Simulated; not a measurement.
**Structure search for Sn2PbS3**

Theory: DFT PBE, scalar-relativistic, plane waves, PAW. Settings: cutoff 420 eV, Γ-centred meshes spaced at most about 0.3 Å⁻¹ (2π included), Gaussian smearing. No spin polarisation.

Formation energies are uncorrected and refer to the elements' standard structures at the same level. The references include grey tin.

Temperature and zero-point effects are left out. The comparison covers the computed candidates alone. No dispersion correction is applied, so the spacing and binding between layers, chains or molecules are poorly described (Cmcm), and this can change margins and order among such cells. These runs have no spin–orbit coupling, which can matter for Pb. Kohn–Sham gaps at this level usually fall short of measured ones. The missing spin–orbit coupling can work the other way here. The reference form of S is held partly by dispersion forces, which this level lacks.

Invented guesses were relaxed alike, and ends that match in structure were merged. ΔE counts from the first row. Coordination counts S atoms around Pb and Sn (those within 1.25 times the shortest such distance or 1.15 times the sum of covalent radii, 1.27 where that leaves under three; a plus sign parts nearer from farther groups; the shortest distance is added where it exceeds 1.18 times the sum of covalent radii; a slash parts the counts of unlike sites). The ends were matched against large subsets of the Crystallography Open Database and the Materials Project, so a missing match doesn't prove that a structure is unreported.

| # | reached from | type and space group | atoms | Å³/atom | coordination | ΔE (meV/atom) | gap on mesh (eV) | in databases | checks |
| --- | --- | --- | --- | --- | --- | --- | --- | --- | --- |
| 1 | Pb/Sn ordered on a cell of SnS | Cmcm (No. 63) | 12 | 25.8 | Sn 1+4, Pb 1+4 | 0 | 0.46 | no match | - |
| 2 | a relaxed cell, shaken at random and relaxed again | P1 (No. 1) | 12 | 27.1 | Sn 3+2, Pb 6 | 0 | 0.81 | no match | - |
| 3 | a relaxed cell, shaken at random and relaxed again | P2_1 (No. 4) | 12 | 26.8 | Sn 3+2/3+3, Pb 6 | 5 | 0.86 | no match | phonons real on a 1×2×1 q mesh, imaginary between its points (to 38i cm⁻¹, which can come from the interpolation) |
| 4 | Sn and Pb ordered on rock salt sites | P-3m1 (No. 164) | 6 | 25.7 | Sn 6 from 2.9 Å, Pb 6 from 3.0 Å | 10 | 0.16 | no match | - |
| 5 | Sn and Pb ordered on rock salt sites | I4/mmm (No. 139) | 6 | 25.8 | Sn 6, Pb 6 | 11 | 0.16 | no match | - |

The first two are tied within the noise. The first: Space group Cmcm (No. 63), orthorhombic, a = 4.145 Å, b = 11.952 Å, c = 12.516 Å. Sn is surrounded by 1 S at 2.59 Å and 4 S at 2.92–2.94 Å; Pb has 1 S at 2.73 Å and 4 S at 2.99 Å; S on a site of symmetry m2m has 1 Pb at 2.73 Å and 4 Sn at 2.94 Å; S on a site of symmetry m is surrounded by 1 Sn at 2.59 Å, 2 Sn at 2.92 Å and 2 Pb at 2.99 Å. Its energy over the elements is −0.465 eV/atom. A negative formation energy is needed for stability but isn't enough: competing phases decide. An observed structure of this formula, if there is one, may be missing.

```
CELL_PARAMETERS angstrom
2.07226 -5.97592 0.00000
2.07226 5.97592 0.00000
0.00000 0.00000 12.51639
ATOMIC_POSITIONS crystal
Sn 0.36929 0.63071 0.58364
Sn 0.36929 0.63071 0.91636
Sn 0.63071 0.36929 0.41636
Sn 0.63071 0.36929 0.08364
Pb 0.37360 0.62640 0.25000
Pb 0.62640 0.37360 0.75000
S 0.14516 0.85484 0.25000
S 0.15278 0.84722 0.57913
S 0.15278 0.84722 0.92087
S 0.84722 0.15278 0.42087
S 0.85484 0.14516 0.75000
S 0.84722 0.15278 0.07913
```

The second: Space group P1 (No. 1), triclinic, a = 5.971 Å, b = 6.097 Å, c = 9.351 Å, α = 89.5°, β = 72.9°, γ = 89.9°. Around Sn on its first site lie 3 S at 2.66–2.76 Å, 2 S at 3.15–3.23 Å and 1 S at 3.46 Å; Sn on its second site has 3 S at 2.67–2.77 Å, 2 S at 3.16–3.22 Å and 1 S at 3.46 Å; Pb on its first site is surrounded by 6 S at 2.89–3.22 Å; around S on its first site lie 2 Sn at 2.64–2.72 Å, 1 Pb at 2.89 Å and 2 Sn at 3.15–3.27 Å; 8 more sites not described. Counting S atoms around Pb and Sn, the first has Sn 1+4, Pb 1+4 and the second has Sn 3+2, Pb 6. Shaken at random and relaxed again, row 5 falls into row 2, 10 meV/atom lower, so it is a saddle point or a shallow minimum. Cells without such a test can be saddle points.
